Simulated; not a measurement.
Theory: DFT PBE, scalar-relativistic, plane waves, PAW. Settings: cutoff 420 eV, Γ-centred meshes spaced at most about 0.3 Å⁻¹, and about 0.25 Å⁻¹ or finer for metals (2π included), Gaussian smearing. No spin polarisation in the final relaxations.

Temperature and zero-point effects are left out.

Two relaxed structures of SiN:

A.

```
Si N
1.0
     3.05929    0.00000    0.00000
    -1.52964    2.64942    0.00000
     0.00000    0.00000    6.98276
Si N
2 2
Direct
  0.33333 0.66667 0.75000
  0.66667 0.33333 0.25000
  0.33333 0.66667 0.25000
  0.66667 0.33333 0.75000
```

B.

```
Si N
1.0
     2.86185    0.00000    0.00000
    -1.43093    2.47844    0.00000
     0.00000    0.00000    5.35772
Si N
2 2
Direct
  0.00000 0.00000 0.00000
  0.00000 0.00000 0.50000
  0.33333 0.66667 0.25000
  0.66667 0.33333 0.75000
```

Question: Which would you expect to be lower, and how large is the difference?

Answer: A is lower, by 202 meV/atom. A has the hexagonal BN type, space group P6_3/mmc (No. 194), 14.1 Å³/atom and no gap on its mesh; B has the nickel arsenide type, space group P6_3/mmc (No. 194), 9.5 Å³/atom and no gap. Counting N atoms around Si (those within 1.25 times the shortest such distance or 1.15 times the sum of covalent radii), A has Si 3 and B has Si 6. Even the lower one lies +0.34 eV/atom against the reference forms of the elements (uncorrected), so neither is stable at this level. Both come from invented guesses.

Weakly bound directions are ill-defined at this level, which has no dispersion term (P6_3/mmc at 14.1 Å³/atom), and this can change margins and order among such cells. A magnetic state wasn't ruled out in cells without spin, among them P6_3/mmc at 14.1 Å³/atom. Cells relaxed within their symmetry can be saddle points.

The preference for A probably reflects the short, strong Si–N bonds of its flat layers. Six-fold coordination in B stretches these bonds well beyond their usual length, and silicon normally adopts it in nitrides only under pressure. Neither structure suits the electron count, however. SiN has one valence electron per formula unit more than the octet compounds SiC and BN, and in A, where silicon faces nitrogen across the layers, this electron has to enter Si–N π-antibonding states of largely silicon character. That accounts for the missing gap and probably for much of the positive formation energy.

Silicon and nitrogen bind strongly in Si₃N₄, where silicon is tetrahedral and all electrons are paired in bonds or lone pairs. The +0.34 eV/atom therefore speaks against these two arrangements, not against Si–N bonding or the 1:1 composition as such. A structure with Si–Si pairs, each silicon also bound to three nitrogens, would accommodate the extra electron and would probably lie lower and open a gap.

Of two of the runs behind this (PBE cell relaxation; inputs of 4 atoms), the shorter took 28 s of wall time and the longer 45 s, on one thread of Arm Neoverse V2. Launch command: `dft run input.yaml --threads 1 --pin off --max-ram 2048MiB --backend cpu --events-out ev --progress --plain --runs-dir out`. The hosts were shared with other jobs. The program was a development build.
